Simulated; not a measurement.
Method: DFT PBE, scalar-relativistic, plane waves, PAW, and for the lanthanide a 4f-in-core norm-conserving potential. Settings: cutoff 630 eV, Γ-centred meshes spaced at most about 0.3 Å⁻¹, and about 0.25 Å⁻¹ or finer for metals (2π included), Gaussian smearing. No spin polarisation.

These are static total energies at zero pressure.

Question: Order these relaxed structures of Dy₅C by energy, lowest first, with the energy over the lowest of them.
1. Space group Immm (No. 71), orthorhombic, a = 5.033 Å, b = 8.228 Å, c = 8.274 Å. Around Dy on a site of symmetry m2m lie 1 C at 2.38 Å and 9 Dy at 3.37–3.52 Å; Dy on a site of symmetry mm2 is surrounded by 1 C at 2.38 Å and 9 Dy at 3.37–3.52 Å; around Dy on a site of symmetry mmm lie 2 C at 2.52 Å and 8 Dy at 3.46–3.47 Å; around C lie 6 Dy at 2.38–2.52 Å.
2. Space group I4/m (No. 87), tetragonal, a = 8.113 Å, c = 5.008 Å. Around Dy on a site of symmetry m lie 1 C at 2.41 Å and 12 Dy at 3.41–3.79 Å; around Dy on a site of symmetry 4/m lie 2 C at 2.50 Å, 8 Dy at 3.48 Å and 4 Dy at 3.79 Å; C has 6 Dy at 2.41–2.50 Å.

Answer: 2 (0 meV/atom), 1 (107 meV/atom). Counting Dy atoms around C (those within 1.25 times the shortest such distance or 1.15 times the sum of covalent radii, 1.27 where that leaves under three): cell 2 has C 6; cell 1 has C 6. Origin: cell 1, invented; cell 2, invented, then shaken at random and relaxed again.

Cells relaxed within their symmetry can be saddle points. Some candidate types were left out of the draw beforehand, so a known form may be missing.

The lanthanide is trivalent by construction, without f bands, f moments or other valences.
